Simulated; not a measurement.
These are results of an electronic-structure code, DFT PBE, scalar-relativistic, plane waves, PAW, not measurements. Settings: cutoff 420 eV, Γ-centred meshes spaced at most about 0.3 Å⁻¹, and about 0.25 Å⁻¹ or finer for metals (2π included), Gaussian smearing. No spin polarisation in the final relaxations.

Temperature and zero-point effects are left out.

Two forms of LiTa4O were relaxed alike.

A.

```xyz
6
Lattice="6.8329 0.0000 0.0000 0.0000 6.8329 0.0000 0.0000 0.0000 2.6901" Properties=species:S:1:pos:R:3 pbc="T T T"
Li    3.4164    3.4164    1.3451
Ta    4.7907    0.0000    1.3451
Ta    2.0422    0.0000    1.3451
Ta    0.0000    4.7907    1.3451
Ta    0.0000    2.0422    1.3451
O     0.0000    0.0000    1.3451
```

B.

```xyz
6
Lattice="3.7397 -4.0664 0.0000 3.7397 4.0664 0.0000 0.0000 0.0000 3.0537" Properties=species:S:1:pos:R:3 pbc="T T T"
Li    3.7397    0.0000    1.5268
Ta    3.7397   -1.8629    0.0000
Ta    5.9921    0.0000    1.5268
Ta    3.7397    1.8629    0.0000
Ta    1.4873    0.0000    1.5268
O     0.0000    0.0000    0.0000
```

Question: Which is lower in energy, and by how much?

Answer: B is lower, by 0.30 eV/atom. A has space group P4/mmm (No. 123), 20.9 Å³/atom and no gap on its mesh; B has space group Cmmm (No. 65), 15.5 Å³/atom and no gap. Counting Li or Ta atoms around O (for each partner element, those within 1.25 times its shortest distance or 1.15 times the sum of covalent radii, where it is the nearest in units of that sum or under 1.3), A has O 4 and B has O 6. The denser one is the lower, and pressure would at first widen the difference. Even the lower one lies +0.21 eV/atom against the reference forms of the elements (uncorrected), so neither is stable at this level. In A, Li is surrounded by 2 Li at 2.69 Å; Ta has 1 O at 2.04 Å and 5 Ta at 2.69–2.89 Å; O has 4 Ta at 2.04 Å. In B, around Li lie 2 Ta at 2.25 Å and 4 Ta at 2.41 Å; Ta on a site of symmetry m2m has 1 O at 2.20 Å, 2 Li at 2.41 Å, 6 Ta at 3.05–3.07 Å, 4 Ta at 3.30 Å, 3 Ta at 3.73–3.76 Å and 2 O at 3.77 Å; O has 6 Ta at 2.13–2.20 Å; 1 more site not described. Both come from invented guesses. A third cell relaxed alike, in P-6m2, lies 0.55 eV/atom below the lower of the two.

Spin–orbit coupling, which can matter for Ta, is left out. Cells relaxed within their symmetry can be saddle points.

Cost: 3 of the runs behind this (PBE cell relaxation; inputs of 6 atoms) took 1.8 to 2.7 min of wall time each, on one thread of Arm Neoverse V2. Launch command: `dft run input.yaml --threads 1 --pin off --max-ram 2560MiB --backend cpu --events-out ev --progress --plain --runs-dir out`. The hosts were shared, and the program was a development build.
